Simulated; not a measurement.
# RbCl in the CsCl-type structure, explained

Level of theory: DFT, PBE, scalar-relativistic, no spin polarisation; plane waves to 420 eV with PAW datasets, Γ-centred 10×10×10 mesh, 0.05 eV Gaussian smearing; PAW files: the program's generated set soft_2.

The compound is reported in the structure type of the start.

The relaxed structure (symmetry read at 0.01 Å). The structure is cubic, space group Pm-3m (No. 221). Conventional cell: a = 4.001 Å, b = 4.001 Å, c = 4.001 Å, α = 90.00°, β = 90.00°, γ = 90.00°. Rb (site symmetry m-3m) has 8 Cl at 3.47 Å as nearest neighbours. Cl (site symmetry m-3m) is surrounded by 8 Rb at 3.47 Å. (Shells end 15 % past the nearest neighbour.)

Results at this level of theory:

| Property | Result |
| --- | --- |
| Volume | 32.03 Å³/atom |
| Band gap | 4.76 eV |
| Smallest direct gap | 4.85 eV |
| Bader charges | Rb 0.84; Cl -0.84 e |
| Formation energy from the elements (0 K, uncorrected) | -1.93 eV/atom |
| Bulk modulus (Birch–Murnaghan) | 16.5 GPa |
| Pressure derivative B0′ | 4.9 |
| Shear modulus (Hill) | 8.4 GPa |
| Young's modulus | 21 GPa |
| Poisson's ratio | 0.28 |
| Elastically stable | yes |

Formal charges Rb⁺, Cl⁻ balance and leave closed shells on every ion, so a band insulator is expected, and the gap is 4.76 eV.

It is indirect: 4.76 eV, against 4.85 eV for the smallest direct gap. Within 0.6 eV of the edges the projected states are 99 % Cl 3p at the top of the valence band and 76 % Rb 5s at the bottom of the conduction band. Crossing the gap moves an electron from the anion's filled p shell to the metal's empty orbitals, as in ionic insulators.

Shannon's ionic radii give a check on the bond lengths: Rb⁺ with 8 neighbours 1.61 Å + Cl⁻ 1.81 Å (six-fold value) = 3.42 Å against a computed mean of 3.47 Å. Sums and bonds agree within 3 %, so ion sizes set the bond lengths.

Q: How ionic is it?

A: Bader charges against formal ones: Rb +0.84 (+1), Cl −0.84 (−1). The cations give up 84 % of the formal charge; Bader charges stay under formal ones because the anions' density reaches into the cations' basins, though a share this high marks a strongly ionic bond.

Q: How stiff is it, in energy terms?

A: B0·V0 = 16.5 GPa × 32.04 Å³ = 3.30 eV/atom sets the scale: near the minimum ΔE ≈ ½ B0 V0 x², with x = V/V0 − 1, and a pressure of 0.17 GPa squeezes the volume by about 1 %. At the ends of the curve: x = −5.5 % predicts 5.1 meV/atom and the run gives 5.7; x = +10.0 % predicts 16.4 meV/atom and the run gives 13.6. Compression costs more and expansion less than the parabola says, since the crystal stiffens as it shrinks; B0′ measures that.

Q: Which Debye temperature follows from the elastic moduli?

A: K = 16.5 GPa and G = 8.4 GPa (Hill). With a density of 3.134 g/cm³ (mean mass 60.5 u, 32.03 Å³/atom), K = 16.54 and G = 8.37 GPa from the unrounded constants, v_l = √((K + 4G/3)/ρ) = 2970 m/s and v_t = √(G/ρ) = 1630 m/s. The mean [(1/v_l³ + 2/v_t³)/3]^(−1/3) is 1820 m/s, and θ_D = (ħ/k_B)(6π²/V)^(1/3) v_m ≈ 170 K, with V the volume an atom.

Semilocal functionals underestimate band gaps, commonly by a third or more.

Wall-clock times with 2 atoms in the input, where recorded: PBE single point (8 runs), 1.5 to 9.8 s each; PBE elastic-constant run, 18 s. They ran on 2 threads of Arm Neoverse V1. Launch command: `dft run input.yaml --threads 2 --pin off --max-ram 2662MiB --backend cpu --events-out ev --progress --plain --runs-dir out`. The times give a sense of scale, and aren't a controlled comparison. The hosts were shared with other jobs. The program was a development build.
